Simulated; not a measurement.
**BeH2: rattling a relaxed structure**

The cell was found from a structure generator's guess, not taken from experiment.

Theory: DFT PBE, scalar-relativistic, plane waves, PAW. Settings: cutoff 420 eV, Γ-centred mesh 6×6×6 on the computed 12-atom cell, Gaussian smearing of 0.02 eV; no spin polarisation.

The cell below (12 atoms, space group I4_122 (No. 98)) is relaxed within its symmetry.

```
Be H
1.0
    -2.48606    2.48606    4.76623
     2.48606   -2.48606    4.76623
     2.48606    2.48606   -4.76623
Be H
4 8
Direct
  0.37500 0.98475 0.10975
  0.73475 0.12500 0.10975
  0.01525 0.62500 0.89025
  0.87500 0.26525 0.89025
  0.45309 0.95309 0.90618
  0.29691 0.70309 0.00000
  0.12245 0.12245 0.00000
  0.62755 0.12756 0.50000
  0.87756 0.87756 0.00000
  0.87245 0.37245 0.50000
  0.70309 0.29691 0.00000
  0.04691 0.54691 0.09382
```

For the test it was strained at random (σ = 1.5 % a component), the atoms were moved at random (σ = 0.15 Å), and all was relaxed again on a coarse 4×4×4 mesh (in the run’s order of axes) with 0.10 eV smearing, with no symmetry imposed.

**Question.** Does it come back?

**Answer.** It doesn't return. The energy falls by 26 meV/atom on that mesh, the volume changes by -17.4 %, and the end has space group C2 (No. 5) at a loose tolerance. Relaxed again on a 6×6×6 mesh with 0.02 eV smearing, the new structure lies 26 meV/atom below the first (mesh in the axes of the run's cell; the cell below is made exact in the group named). Space group C2 (No. 5), monoclinic, a = 6.477 Å, b = 6.290 Å, c = 5.726 Å, β = 124.4°. Around Be on its first site lie 4 H at 1.42–1.45 Å; around Be on its second site lie 4 H at 1.42–1.47 Å; H on a site of symmetry 2 is surrounded by 2 Be at 1.42 Å; around H on a site of symmetry 1 lie 2 Be at 1.45 Å; 3 more sites not described.

```cif
data_structure
_symmetry_space_group_name_H-M 'C2'
_symmetry_Int_Tables_number 5
_cell_length_a 6.4769
_cell_length_b 6.2898
_cell_length_c 5.7265
_cell_angle_alpha 90.000
_cell_angle_beta 124.386
_cell_angle_gamma 90.000
_cell_volume 192.52
loop_
_atom_site_label
_atom_site_type_symbol
_atom_site_symmetry_multiplicity
_atom_site_Wyckoff_symbol
_atom_site_fract_x
_atom_site_fract_y
_atom_site_fract_z
_atom_site_occupancy
Be1 Be 4 c 0.70790 0.94317 0.74531 1
Be2 Be 4 c 0.90540 0.05169 0.25164 1
H1 H 2 b 0.00000 0.53976 0.50000 1
H2 H 4 c 0.19838 0.45833 0.99204 1
H3 H 4 c 0.88367 0.09390 0.75815 1
H4 H 4 c 0.73539 0.72075 0.71902 1
H5 H 2 b 0.00000 0.91745 0.50000 1
```

Wall-clock times with 12 atoms in the input, where recorded: PBE single point, 0.63 s; PBE cell relaxation (3 runs), 3.1 to 17 s each. They ran on 4 threads of Arm Neoverse V2. Launch command: `dft run input.yaml --threads 4 --pin off --max-ram 8192MiB --backend cpu --events-out ev --progress --plain --runs-dir out`. This isn't a like-for-like benchmark. The hosts were shared with other jobs. The program was a development build.
